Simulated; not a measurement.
**Ag, hcp: geometry optimisation**

Computed with DFT, revPBE, plane waves (420 eV) with PAW, scalar-relativistic. (PAW data from PBE, frozen cores regenerated.)

k-point mesh 12×12×7, Fermi-Dirac smearing 0.1 eV, no spin polarisation. Cell and atoms relax.

Starting structure:

```yaml
crystal:
  lattice:
    - [2.8893756962, 0.0, 0.0]
    - [-1.4446878481, 2.502272754, 0.0]
    - [0.0, 0.0, 4.7183505119]
  atoms:
    - { symbol: Ag, position: [0.3333333333, 0.6666666667, 0.25] }
    - { symbol: Ag, position: [0.6666666667, 0.3333333333, 0.75] }
hamiltonian:
  xc: revpbe
  pseudopotentials:
    kind: paw
    paw:
      Ag: "pseudopotentials/Ag.paw"
basis:
  ecutwfc: 420
  fft_grid_basis: typed
kpoints:
  mp_grid: { grid: [12, 12, 7], shift: [0, 0, 0] }
magnetization:
  spin_polarized: false
scf:
  occupations: { method: fermi_dirac, width: 0.1 }
relax:
  max_steps: 60
  f_tol: 0.01
  cell: {}
```

Q: The pressure at the start is 8.0 GPa. By how much does the volume change?

A: From 17.06 to 18.50 Å³ per atom, 8.5 %. The final cell has a = 2.978 Å, c = 4.818 Å (c/a = 1.618).

Q: How much energy does the relaxation gain?

A: 33.3 meV per atom.

Path of the relaxation (the plane waves are chosen anew near the end, which can shift the energy a little):

```csv
step,E − E(final) (meV/atom),V (Å³/atom),P (GPa),max force (eV/Å)
0,33.32,17.057,8.03,0.000
1,13.51,19.552,-3.63,0.000
2,1.06,18.702,-0.78,0.000
3,0.50,18.520,-0.04,0.000
4,0.49,18.513,-0.01,0.000
5,0.00,18.513,-0.04,0.000
6,0.00,18.503,0.00,0.000
7,0.00,18.503,0.00,0.000
```

The revPBE relaxation behind this (2 atoms in its input) took 8.4 s (wall time) on 2 threads (processor not recorded). The program was a development build.
